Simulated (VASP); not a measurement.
# CaO in VASP: a series of runs

Runs on CaO. Level: PBE. Tasks: work function.

Everything below comes from runs of VASP 6.6.1. Logs are shortened: lines on timing, memory, paths and dates and some standing lists are left out, and cuts for length are marked.

## (1) Starting point

The cell holds a slab with vacuum, 10 atoms: a = 3.421 Å, b = 4.838 Å, c = 28.842 Å, α = 90.00°, β = 90.00°, γ = 90.00°.

The cell was built by a generator and needn't be a form met in nature.

## (2) Work function, PBE

The input, INCAR:

```
  PREC = Accurate
  ENCUT = 520
  EDIFF = 1E-6
  ISMEAR = 0
  SIGMA = 0.03
  LREAL = False
  LASPH = True
  NELM = 80
  ALGO = Normal
  ISIF = 2
  LWAVE = False
  LCHARG = True
  LDIPOL = True
  IDIPOL = 3
  DIPOL = 0.5 0.5 0.500
  GGA = PE
  LVHAR = True
  LVACPOTAV = True
  KPAR = 4
```

The input, KPOINTS:

```
Automatic mesh
0
Gamma
  8 5 1
```

The input, POSCAR:

```
CaO                                     
1.0
    3.4209260200      0.0000000000      0.0000000000
    0.0000000000      4.8379200000      0.0000000000
    0.0000000000      0.0000000000     28.8418107500
  Ca              O             
     5     5
Direct
     0.0000000000000000    0.0000000000000000    0.3852096660796706
     0.5000000000000000    0.5000000000000000    0.4384728570878737
     0.0000000000000000    0.0000000000000000    0.5000017500000027
     0.5000000000000000    0.5000000000000000    0.5615306529121323
     0.0000000000000000    0.0000000000000000    0.6147903339203296
     0.0000000000000000    0.5000000000000000    0.3859086960082179
     0.5000000000000000    0.0000000000000000    0.4382822499256548
     0.0000000000000000    0.5000000000000000    0.5000017500000027
     0.5000000000000000    0.0000000000000000    0.5617212600743516
     1.0000000000000000    0.5000000000000000    0.6140913039917819
```

Potentials or basis: VASP PAW PBE potentials, release 64 (Ca_sv, O).

On the command line:

```bash
$ cat potpaw_PBE.64/Ca_sv/POTCAR potpaw_PBE.64/O/POTCAR > POTCAR
$ mpirun -np 4 vasp_std > vasp.out
```

OUTCAR:

```text
PREC = Accurate
   ENCUT = 520
   EDIFF = 1E-6
   ISMEAR = 0
   LREAL = False
   LASPH = True
   NELM = 80
   ISIF = 2
   GGA = PE

 ion  position               nearest neighbor table
   1  0.000  0.000  0.385-   7 2.30   7 2.30   6 2.42   6 2.42
   2  0.500  0.500  0.438-   6 2.29   6 2.29   7 2.42   7 2.42   8 2.46   8 2.46
   3  0.000  0.000  0.500-   8 2.42   8 2.42   7 2.47   7 2.47   9 2.47   9 2.47
   4  0.500  0.500  0.562-  10 2.29  10 2.29   9 2.42   9 2.42   8 2.46   8 2.46
   5  0.000  0.000  0.615-   9 2.30   9 2.30  10 2.42  10 2.42
   6  0.000  0.500  0.386-   2 2.29   2 2.29   1 2.42   1 2.42
   7  0.500  0.000  0.438-   1 2.30   1 2.30   2 2.42   2 2.42   3 2.47   3 2.47
   8  0.000  0.500  0.500-   3 2.42   3 2.42   2 2.46   2 2.46   4 2.46   4 2.46
   9  0.500  0.000  0.562-   5 2.30   5 2.30   4 2.42   4 2.42   3 2.47   3 2.47
  10  0.000  0.500  0.614-   4 2.29   4 2.29   5 2.42   5 2.42

  LATTYP: Found a simple orthorhombic cell.
 ALAT       =     3.4209260200
 B/A-ratio  =     1.4142135702
 C/A-ratio  =     8.4309951695

  Lattice vectors:

 A1 = (   3.4209260200,   0.0000000000,   0.0000000000)
 A2 = (   0.0000000000,   4.8379200000,   0.0000000000)
 A3 = (   0.0000000000,   0.0000000000,  28.8418107500)

Analysis of symmetry for initial positions (statically):
=====================================================================
 Subroutine PRICEL returns:
 Original cell was already a primitive cell.

 Routine SETGRP: Setting up the symmetry group for a
 simple orthorhombic supercell.

 Subroutine GETGRP returns: Found  8 space group operations
 (whereof  8 operations were pure point group operations)
 out of a pool of  8 trial point group operations.

The static configuration has the point symmetry D_2h.

Analysis of symmetry for dynamics (positions and initial velocities):
=====================================================================
 Subroutine PRICEL returns:
 Original cell was already a primitive cell.

 Routine SETGRP: Setting up the symmetry group for a
 simple orthorhombic supercell.

 Subroutine GETGRP returns: Found  8 space group operations
 (whereof  8 operations were pure point group operations)
 out of a pool of  8 trial point group operations.

The dynamic configuration has the point symmetry D_2h.

 Subroutine INISYM returns: Found  8 space group operations
 (whereof  8 operations are pure point group operations),
 and found     1 'primitive' translations

----------------------------------------------------------------------------------------

                                     Primitive cell

  volume of cell :     477.3368

  direct lattice vectors                    reciprocal lattice vectors
     3.420926020  0.000000000  0.000000000     0.292318511  0.000000000  0.000000000
     0.000000000  4.837920000  0.000000000     0.000000000  0.206700400  0.000000000
     0.000000000  0.000000000 28.841810750     0.000000000  0.000000000  0.034671887

  length of vectors
     3.420926020  4.837920000 28.841810750     0.292318511  0.206700400  0.034671887

  position of ions in fractional coordinates (direct lattice)
     0.000000000  0.000000000  0.385209666
     0.500000000  0.500000000  0.438472857
     0.000000000  0.000000000  0.500001750
     0.500000000  0.500000000  0.561530653
     0.000000000  0.000000000  0.614790334
     0.000000000  0.500000000  0.385908696
     0.500000000  0.000000000  0.438282250
     0.000000000  0.500000000  0.500001750
     0.500000000  0.000000000  0.561721260
     0.000000000  0.500000000  0.614091304

  ion indices of the primitive-cell ions
   primitive index   ion index
                 1           1
                 2           2
                 3           3
                 4           4
                 5           5
                 6           6
                 7           7
                 8           8
                 9           9
                10          10

----------------------------------------------------------------------------------------

 KPOINTS: Automatic mesh

Automatic generation of k-mesh.
 Grid dimensions read from file:
 generate k-points for:    8    5    1

 Generating k-lattice:

  Cartesian coordinates                     Fractional coordinates (reciprocal lattice)
     0.036539814  0.000000000  0.000000000     0.125000000  0.000000000  0.000000000
     0.000000000  0.041340080  0.000000000     0.000000000  0.200000000  0.000000000
     0.000000000  0.000000000  0.034671887     0.000000000  0.000000000  1.000000000

  Length of vectors
     0.036539814  0.041340080  0.034671887

  Shift w.r.t. Gamma in fractional coordinates (k-lattice)
     0.000000000  0.000000000  0.000000000

 Subroutine IBZKPT returns following result:
 ===========================================

 Found     15 irreducible k-points:

 Following reciprocal coordinates:
            Coordinates               Weight
  0.000000  0.000000  0.000000      1.000000
  0.125000  0.000000  0.000000      2.000000
  0.250000  0.000000  0.000000      2.000000
  0.375000  0.000000  0.000000      2.000000
  0.500000  0.000000  0.000000      1.000000
  0.000000  0.200000  0.000000      2.000000
  0.125000  0.200000  0.000000      4.000000
  0.250000  0.200000  0.000000      4.000000
  0.375000  0.200000  0.000000      4.000000
  0.500000  0.200000  0.000000      2.000000
  0.000000  0.400000  0.000000      2.000000
  0.125000  0.400000  0.000000      4.000000
  0.250000  0.400000  0.000000      4.000000
  0.375000  0.400000  0.000000      4.000000
  0.500000  0.400000  0.000000      2.000000
   k-points           NKPTS =     15   k-points in BZ     NKDIM =     15   number of bands    NBANDS=     48
   number of dos      NEDOS =    301   number of ions     NIONS =     10
   total plane-waves  NPLWV = 217728
   dimension x,y,z NGX =    28 NGY =   36 NGZ =  216
   dimension x,y,z NGXF=    56 NGYF=   72 NGZF=  432
   ions per type =               5   5
   NGX,Y,Z   is equivalent  to a cutoff of  13.61, 12.37, 12.45 a.u.
   NGXF,Y,Z  is equivalent  to a cutoff of  27.21, 24.74, 24.90 a.u.
 SYSTEM =  unknown system
   PREC   = accura    normal or accurate (medium, high low for compatibility)
   ISTART =      0    job   : 0-new  1-cont  2-samecut
   ICHARG =      2    charge: 1-file 2-atom 10-const
   ISPIN  =      1    spin polarized calculation?
   LNONCOLLINEAR =      F non collinear calculations
   LSORBIT =      F    spin-orbit coupling
   LASPH  =      T    aspherical Exc in radial PAW
   ENCUT  =  520.0 eV  38.22 Ry    6.18 a.u.   6.36  9.00 53.63*2*pi/ulx,y,z
   NELM   =     80;   NELMIN=  2; NELMDL= -5     # of ELM steps
   EDIFF  = 0.1E-05   stopping-criterion for ELM
   LREAL  =      F    real-space projection
   EDIFFG = 0.1E-04   stopping-criterion for IOM
   NSW    =      0    number of steps for IOM
   IBRION =     -1    ionic relax: 0-MD 1-quasi-New 2-CG
   NFREE  =      0    steps in history (QN), initial steepest desc. (CG)
   ISIF   =      2    stress and relaxation
   ISYM   =      2    0-nonsym 1-usesym 2-fastsym
   POTIM  = 0.5000    time-step for ionic-motion
   TEBEG  =    0.0;   TEEND  =   0.0 temperature during run
   PSTRESS=    0.0 pullay stress
   NELECT =      80.0000    total number of electrons
   NUPDOWN=      -1.0000    fix difference up-down
   EMIN   =  10.00;   EMAX   =-10.00  energy-range for DOS
   EFERMI =   0.00;   METHOD = LEGACY
   ISMEAR =     0;   SIGMA  =   0.03  broadening in eV -4-tet -1-fermi 0-gaus
   EFERMI_NEDOS =   21; number of points for ismear=-14 and -15
   IALGO  =     38    algorithm
   IMIX   =      4    mixing-type and parameters
     AMIX     =   0.40;   BMIX     =  1.00
     AMIX_MAG =   1.60;   BMIX_MAG =  1.00
  volume/ion in A,a.u.               =      47.73       322.12
  Fermi-wavevector in a.u.,A,eV,Ry     =   0.902602  1.705671 11.084548  0.814691
  Thomas-Fermi vector in A             =   2.025826
   LORBIT       =      0    0 simple, 1 ext, 2 COOP (PROOUT), +10 PAW based schemes
   GGA     = PE    functional components
   LHFCALC =     F    Hartree Fock is set to
   AEXX    =    0.0000 exact exchange contribution
   IVDW    =     0    specifies the selected vdW correction
   LEPSILON=     F    determine dielectric tensor
   LRPA    =     F    only Hartree local field effects (RPA)
 non-spin polarized calculation
 Gauss-broadening in eV      SIGMA  =   0.03
  energy-cutoff  :      520.00
  volume of cell :      477.34
 maximum number of plane-waves:     12920
 NGX is ok and might be reduce to    28
   NGX = 13   NGY = 17   NGZ =107

 number of electron      79.9999978 magnetization

 dipolmoment           0.000000      0.000000     -0.001931 electrons x Angstroem

 Free energy of the ion-electron system (eV)
  ---------------------------------------------------
  ext. energy  EPLUGINS =         0.00000000
  ---------------------------------------------------
  free energy    TOTEN  =       -60.93142656 eV

  energy without entropy =      -60.93142656  energy(sigma->0) =      -60.93142656

 E-fermi :  -1.4173     XC(G=0):  -3.6208

 val. band max:       -1.5973886575   @ k =   0.0000   0.0000   0.0000
 cond. band min:       0.3922585572   @ k =   0.0000   0.0000   0.0000
 fundamental gap:      1.9896472147
 Fermi energy:        -1.4172680487

 k-point     1 :       0.0000    0.0000    0.0000
  band No.  band energies     occupation
      1     -41.0759      2.00000
      2     -41.0556      2.00000
      3     -40.5021      2.00000
      4     -39.3099      2.00000
      5     -39.2934      2.00000
      6     -22.4803      2.00000
[... 40 lines left out ...]
     47       2.5954      0.00000
     48       3.4051      0.00000

 k-point     2 :       0.1250    0.0000    0.0000
  band No.  band energies     occupation
      1     -41.0713      2.00000
      2     -41.0510      2.00000
      3     -40.4976      2.00000
      4     -39.3054      2.00000
      5     -39.2888      2.00000
      6     -22.4638      2.00000
[... 40 lines left out ...]
     47       2.7535      0.00000
     48       2.8274      0.00000

 k-point     3 :       0.2500    0.0000    0.0000
  band No.  band energies     occupation
      1     -41.0603      2.00000
      2     -41.0400      2.00000
      3     -40.4869      2.00000
      4     -39.2943      2.00000
      5     -39.2777      2.00000
      6     -22.4447      2.00000
[... 40 lines left out ...]
     47       2.7416      0.00000
     48       2.7650      0.00000

 k-point     4 :       0.3750    0.0000    0.0000
  band No.  band energies     occupation
      1     -41.0493      2.00000
      2     -41.0290      2.00000
      3     -40.4762      2.00000
      4     -39.2832      2.00000
      5     -39.2666      2.00000
      6     -22.5158      2.00000
[... 499 lines left out ...]
     47       3.7433      0.00000
     48       3.8254      0.00000

 k-point    14 :       0.3750    0.4000    0.0000
  band No.  band energies     occupation
      1     -41.0485      2.00000
      2     -41.0282      2.00000
      3     -40.4753      2.00000
      4     -39.2825      2.00000
      5     -39.2658      2.00000
      6     -22.5600      2.00000
[... 40 lines left out ...]
     47       3.7423      0.00000
     48       3.8462      0.00000

 k-point    15 :       0.5000    0.4000    0.0000
  band No.  band energies     occupation
      1     -41.0440      2.00000
      2     -41.0238      2.00000
      3     -40.4709      2.00000
      4     -39.2775      2.00000
      5     -39.2610      2.00000
      6     -22.6127      2.00000
[... 40 lines left out ...]
     47       3.6151      0.00000
     48       3.8758      0.00000

------------------------ aborting loop because EDIFF is reached ----------------------------------------

  FORCE on cell =-STRESS in cart. coord.  units (eV):
  Direction    XX          YY          ZZ          XY          YZ          ZX
  --------------------------------------------------------------------------------------
  -------------------------------------------------------------------------------------
  Total        4.7739940     -8.4124363     -0.1287486      0.0000000      0.0000000      0.0000000
  in kB       16.0238754    -28.2362803     -0.4321436      0.0000000      0.0000000      0.0000000
  external PRESSURE =      -4.2148495 kB  Pullay stress =       0.0000000 kB

 VOLUME and BASIS-vectors are now :
 -----------------------------------------------------------------------------
  energy-cutoff  :      520.00
  volume of cell :      477.34
      direct lattice vectors                 reciprocal lattice vectors
     3.420926020  0.000000000  0.000000000     0.292318511  0.000000000  0.000000000
     0.000000000  4.837920000  0.000000000     0.000000000  0.206700400  0.000000000
     0.000000000  0.000000000 28.841810750     0.000000000  0.000000000  0.034671887

 POSITION                                       TOTAL-FORCE (eV/Angst)
 -----------------------------------------------------------------------------------
      0.00000      0.00000     11.11014        -0.000000      0.000000     -0.000966
      1.71046      2.41896     12.64635         0.000000      0.000000      0.009600
      0.00000      0.00000     14.42096         0.000000      0.000000     -0.000000
      1.71046      2.41896     16.19556         0.000000      0.000000     -0.009600
      0.00000      0.00000     17.73167         0.000000     -0.000000      0.000966
      0.00000      2.41896     11.13031        -0.000000      0.000000     -0.005274
      1.71046      0.00000     12.64085         0.000000      0.000000     -0.003128
      0.00000      2.41896     14.42096         0.000000      0.000000     -0.000000
      1.71046      0.00000     16.20106         0.000000     -0.000000      0.003128
      0.00000      2.41896     17.71151         0.000000      0.000000      0.005274
 -----------------------------------------------------------------------------------
    total drift:                                0.000000      0.000000     -0.491024

  FREE ENERGIE OF THE ION-ELECTRON SYSTEM (eV)
  ---------------------------------------------------
  free  energy   TOTEN  =       -60.9314265619 eV

  energy  without entropy=      -60.9314265619  energy(sigma->0) =      -60.93142656

 vacuum level on the upper side and lower side of the slab         1.917         1.938
```

Wall time 3.8 min (4 MPI ranks of Intel Xeon Platinum 8488C (Sapphire Rapids), shared host); peak memory 0.67 GiB.

Results:

* Free energy: -60.9314 eV
* Largest force: 0.010 eV/Å
* Band gap on the k mesh: 1.99 eV, direct
* Ionisation potential of the upper face: 3.51 eV

Forces in eV/Å, atoms in the order of the input:
```
Ca   0.000  0.000 -0.001
Ca   0.000  0.000  0.010
Ca   0.000  0.000  0.000
Ca   0.000  0.000 -0.010
Ca   0.000  0.000  0.001
O    0.000  0.000 -0.005
O    0.000  0.000 -0.003
O    0.000  0.000  0.000
O    0.000  0.000  0.003
O    0.000  0.000  0.005
```

Levels at points of the mesh, in eV from the valence-band top:
```csv
k point,band 37,band 38,band 39,band 40,band 41,band 42,band 43,band 44
"(0.00, 0.00, 0.00)",-0.53,-0.39,-0.21,0.00,1.99,2.17,3.05,3.51
"(0.50, 0.00, 0.00)",-0.64,-0.51,-0.40,-0.37,3.18,3.41,3.81,3.83
```

[end of part 1 of 2]
